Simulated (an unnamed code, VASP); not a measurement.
**One calculation of Ni, two programs**

The input INCAR:

```
SYSTEM = Ni
PREC = Accurate
ENCUT = 520
EDIFF = 1E-6
ISMEAR = 1
SIGMA = 0.041
LREAL = .FALSE.
LASPH = .TRUE.
NELM = 80
ALGO = Normal
ISIF = 2
LWAVE = .FALSE.
LCHARG = .FALSE.
GGA = PE
NBANDS = 11
```

File KPOINTS:

```
regular mesh
0
G
  8 8 8
  0 0 0
```

File POSCAR:

```
Ni
1.0
    0.0000000000      1.7938320000      1.7938320000
    1.7938320000      0.0000000000      1.7938320000
    1.7938320000      1.7938320000      0.0000000000
Ni
1
Direct
    0.0000000000      0.0000000000      0.0000000000
```

Input for the unnamed code:

```yaml
crystal:
  lattice:
    - [0.0, 1.793832, 1.793832]
    - [1.793832, 0.0, 1.793832]
    - [1.793832, 1.793832, 0.0]
  atoms:
    - { symbol: Ni, position: [0.0, 0.0, 0.0] }
  symmetry: { tolerance: 0.0003 }
kpoints:
  mp_grid: { grid: [8, 8, 8], shift: [0, 0, 0] }
magnetization:
  spin_polarized: false
scf:
  occupations: { method: cold, width: 0.041 }
hamiltonian:
  pseudopotentials: { kind: paw }
  xc: pbe
basis:
  ecutwfc: 420
output:
  forces: true
  stress: true
  eigenvalues: true
  write_density: true
  write_potential: true
  elf: true
  volumetric_format: npy
```

The cell was built by a generator and needn't be a form met in nature.

Alike in both runs: task single point; functional PBE; k mesh 8 × 8 × 8; no spin polarisation.

```csv
,VASP,unnamed code
version,VASP 6.6.1,unnamed code
potentials or method,"VASP PAW PBE potentials, release 64 (Ni)",PAW plane waves
plane-wave cutoff (eV),520,420
occupations,"methfessel-paxton of order 1, width 0.041 eV","cold, width 0.041 eV"
valence electrons in the cell,10,18
```

|  | VASP | unnamed code | unnamed code less VASP |
| --- | --- | --- | --- |
| gap on the k mesh at the Fermi level (eV) | none | none | - |
| pressure (GPa) | -10.9 | -11.1 | -0.21 |

A gap of «none» marks a metal or a gap that the smearing closes. The two sets of potentials don't hold the same shells in valence.

Caveats: the k mesh is coarse (spacing up to 0.38 Å⁻¹), so the values aren't converged; the run has no spin polarisation. Spin polarisation is off, so any magnetic state and its effect on volume and gap are missing.

How long it took:

|  | unnamed code | VASP |
| --- | --- | --- |
| wall time | 0.42 s | not given |
| run on | 1 thread | 1 core |
| processor | Intel Xeon 6975P-C (Granite Rapids) | AMD EPYC 7R13 |
| launch command | `dft run input.yaml --threads 1 --pin off --max-ram 2560MiB --backend cpu --events-out ev --progress --plain --runs-dir out` | `mpirun -np 1 vasp_std > vasp.out` |

Each run was timed once on a host shared with other jobs, which can slow it. A time includes anything else that the run computed. The unnamed code was a development build. These times show the scale of the cost.
